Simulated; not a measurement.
Ge started on a Hf site and Ge started on a Hf site, 3.45 Å apart on the ideal sites in orthorhombic Pca2_1 HfO2, 96 atoms, charge 0

Theory: DFT, PBEsol, PAW, plane waves.

Command:

```sh
dft run in.yaml --threads 8 --pin off --max-ram 118750MiB --runs-dir r --events-out ev --progress --plain --backend cuda --devices 0, --max-vram 170GiB
```

The input less its lattice and atoms:

```yaml
crystal:
  symmetry: { detect: false }
kpoints:
  mp_grid: { grid: [1, 1, 1], shift: [0.25, 0.25, 0.25] }
hamiltonian:
  xc: pbesol
scf:
  occupations: { method: fermi_dirac, width: 0.01 }
relax:
  f_tol: 0.03
  max_steps: 80
  escape_saddle: false
  adjacent_minimum: "off"
output:
  forces: true
  eigenvalues: true
  populations: true
```

Start:

```xyz
96
Lattice="10.4566 0.0000 0.0000 0.0000 10.0346 0.0000 0.0000 0.0000 10.0831" Properties=species:S:1:pos:R:3 pbc="T T T"
Hf    0.1397    1.3240    1.2458
Hf    0.1841    1.3569    6.2931
Hf    0.1997    6.3755    1.2559
Hf    0.1838    6.3321    6.2872
Hf    5.4369    1.3257    1.2172
Hf    5.3879    1.3223    6.2706
Hf    5.4041    6.3861    1.2712
Hf    5.0921    3.6670    3.7410
Hf    5.0643    3.6665    8.8215
Hf    5.0266    8.6885    8.8188
Hf   10.2902    3.7015    3.7757
Hf   10.2817    3.6814    8.8142
Hf   10.2940    8.6519    3.7739
Hf   10.3261    8.7304    8.8049
Hf    2.7877    3.6973    1.2560
Hf    2.8198    3.6585    6.2729
Hf    2.7672    8.7004    1.2506
Hf    2.7552    8.6721    6.2582
Hf    7.9913    3.6690    1.2212
Hf    7.9929    3.6897    6.2895
Hf    8.0292    8.6718    1.2562
Hf    7.9917    8.6810    6.3309
Hf    2.4405    1.3009    3.7775
Hf    2.4255    1.3370    8.7908
Hf    2.4221    6.3608    3.7323
Hf    2.4563    6.3453    8.8277
Hf    7.6484    1.3619    3.7645
Hf    7.6560    1.3217    8.8448
Hf    7.6671    6.3899    3.7546
Hf    7.6973    6.3584    8.7935
Ge    5.4020    6.3677    6.2927
Ge    5.0527    8.6809    3.7586
O     1.9392    0.3493    0.5550
O     1.9203    0.3436    5.6039
O     1.9219    5.4182    0.5267
O     1.9195    5.3746    5.5889
O     7.1682    0.3678    0.5558
O     7.1539    0.3533    5.6304
O     7.1981    5.3729    0.5462
O     7.1571    5.3545    5.5794
O     3.3218    4.6124    3.0828
O     3.3364    4.6772    8.1167
O     3.2882    9.6954    3.1217
O     3.3303    9.6513    8.0837
O     8.5047    4.6198    3.0820
O     8.5227    4.6804    8.1580
O     8.5190    9.6822    3.1107
O     8.5411    9.6978    8.1253
O     4.5448    4.6962    0.5595
O     4.5297    4.6516    5.5513
O     4.5494    9.6864    0.5606
O     4.5201    9.6320    5.5979
O     9.7964    4.6458    0.5504
O     9.7229    4.6776    5.5612
O     9.7428    9.7012    0.5426
O     9.7737    9.6895    5.6197
O     0.6976    0.3827    3.0634
O     0.7200    0.3241    8.1199
O     0.7054    5.3650    3.0502
O     0.6665    5.3881    8.0980
O     5.9360    0.3614    3.0818
O     5.9350    0.3895    8.1208
O     5.9489    5.3865    3.0938
O     5.9413    5.3878    8.1177
O     3.9913    2.3083    2.5095
O     4.0309    2.2810    7.5770
O     4.0164    7.3479    2.5257
O     4.0143    7.3398    7.5934
O     9.2425    2.2950    2.5442
O     9.2463    2.3094    7.5418
O     9.2021    7.3188    2.5280
O     9.2180    7.3091    7.5355
O     1.3758    2.7146    2.4940
O     1.3918    2.7074    7.5761
O     1.3756    7.6791    2.5199
O     1.4078    7.7601    7.5697
O     6.5858    2.6944    2.5169
O     6.5914    2.6994    7.5338
O     6.6191    7.7047    2.5169
O     6.5621    7.7381    7.5215
O     1.1967    2.7436    5.0346
O     1.2412    2.7292   10.0298
O     1.1881    7.7006    5.0407
O     1.2138    7.7287    0.0010
O     6.4854    2.7233    5.0359
O     6.4285    2.7508    0.0071
O     6.4185    7.7301    5.0342
O     6.4170    7.6941   10.0558
O     3.8342    2.2737    5.0655
O     3.8232    2.3293   10.0709
O     3.8262    7.3374    5.0462
O     3.8399    7.3545   10.0340
O     9.0432    2.3018    5.0461
O     9.0799    2.2964   10.0505
O     9.0565    7.2890    5.0127
O     9.0959    7.3062   10.0702
```

Steps:

| step | energy less the first (eV) | largest force component (eV/Å) |
| --- | --- | --- |
| start | 0.000 | 1.725 |
| 1 | -1.565 | 0.946 |
| 2 | -2.495 | 0.783 |
| 3 | -2.749 | 0.888 |
| 4 | -2.822 | 0.438 |
| 5 | -2.908 | 0.117 |
| 6 | -2.913 | 0.039 |
| 7 | -2.913 | 0.011 |

End:

```
Hf Ge O
1.0
    10.45658    0.00000    0.00000
     0.00000   10.03455    0.00000
     0.00000    0.00000   10.08314
Hf Ge O
30 2 64
Direct
  0.01811 0.13279 0.12568
  0.01533 0.13690 0.62425
  0.01832 0.63245 0.12511
  0.01053 0.63236 0.62596
  0.51297 0.12347 0.13089
  0.51529 0.13668 0.62675
  0.52183 0.63729 0.12296
  0.48517 0.37121 0.37654
  0.48619 0.36603 0.88033
  0.48481 0.86123 0.86470
  0.98147 0.36566 0.37270
  0.98377 0.36504 0.87717
  0.98494 0.86791 0.37467
  0.98711 0.86574 0.87587
  0.26884 0.36687 0.12492
  0.26581 0.37316 0.62972
  0.27327 0.86547 0.12420
  0.25830 0.86908 0.62390
  0.76331 0.36377 0.12697
  0.76430 0.36678 0.62578
  0.76977 0.86408 0.12294
  0.76532 0.87099 0.62571
  0.23523 0.13803 0.37641
  0.23570 0.13175 0.87597
  0.23235 0.63229 0.37729
  0.23433 0.63111 0.87357
  0.73223 0.12621 0.37706
  0.73278 0.13158 0.87845
  0.73053 0.63403 0.37442
  0.73600 0.63284 0.87172
  0.52794 0.62475 0.63463
  0.46212 0.87473 0.39116
  0.18607 0.03351 0.05503
  0.18139 0.03815 0.55232
  0.18386 0.53309 0.05177
  0.18073 0.53772 0.55596
  0.68360 0.03299 0.05758
  0.68115 0.03633 0.55613
  0.68223 0.52755 0.04213
  0.67720 0.54191 0.56062
  0.31919 0.46993 0.30199
  0.31756 0.46230 0.80878
  0.32126 0.97205 0.30144
  0.31789 0.96082 0.80221
  0.81390 0.46408 0.30397
  0.81916 0.46548 0.80208
  0.81858 0.96460 0.30245
  0.81641 0.96278 0.80615
  0.43438 0.46527 0.05521
  0.43257 0.48950 0.55436
  0.43487 0.96323 0.04394
  0.42918 0.97470 0.54916
  0.93307 0.46264 0.05683
  0.92698 0.46766 0.55040
  0.93711 0.96485 0.05281
  0.93128 0.96891 0.55399
  0.06984 0.03567 0.30444
  0.06869 0.03358 0.80231
  0.06611 0.53316 0.30408
  0.06678 0.53266 0.80347
  0.56305 0.01192 0.31104
  0.56921 0.03049 0.80051
  0.57076 0.52722 0.29517
  0.56544 0.53370 0.79697
  0.38607 0.23330 0.25468
  0.38538 0.23021 0.75452
  0.40391 0.74774 0.24852
  0.39242 0.72326 0.72876
  0.88430 0.22859 0.25053
  0.88318 0.23047 0.75103
  0.89376 0.73144 0.25203
  0.88457 0.73233 0.75091
  0.13534 0.27041 0.25075
  0.13520 0.26934 0.75103
  0.14207 0.76795 0.25126
  0.13507 0.76704 0.75173
  0.63322 0.25771 0.25509
  0.63503 0.26921 0.75514
  0.65362 0.75067 0.23455
  0.63283 0.76083 0.73721
  0.11391 0.27364 0.50143
  0.11719 0.26728 0.00031
  0.10357 0.76769 0.50421
  0.11943 0.76887 0.00102
  0.61414 0.27337 0.50460
  0.61336 0.26285 0.00561
  0.58701 0.76313 0.48599
  0.61950 0.77021 0.99010
  0.36473 0.24361 0.50485
  0.36649 0.22817 0.00408
  0.34243 0.76192 0.47969
  0.36920 0.72736 0.99369
  0.86311 0.23046 0.50039
  0.86519 0.23016 0.00124
  0.85560 0.73595 0.50091
  0.86907 0.72689 0.99985
```

The run converged.

Time: 8.5 s of wall time on one NVIDIA GB200 with 8 processor threads, on a host shared with other runs; peak host memory 2.1 GiB.

Question: How much energy did the relaxation gain, and which atom moved most?

Answer: 2.91 eV in 7 steps, from a start with small random displacements; atom 91 (O) moved 0.45 Å, the median atom 0.06 Å (drift of the whole cell removed).

The one k point has no symmetry partners, which can distort the end along one axis.
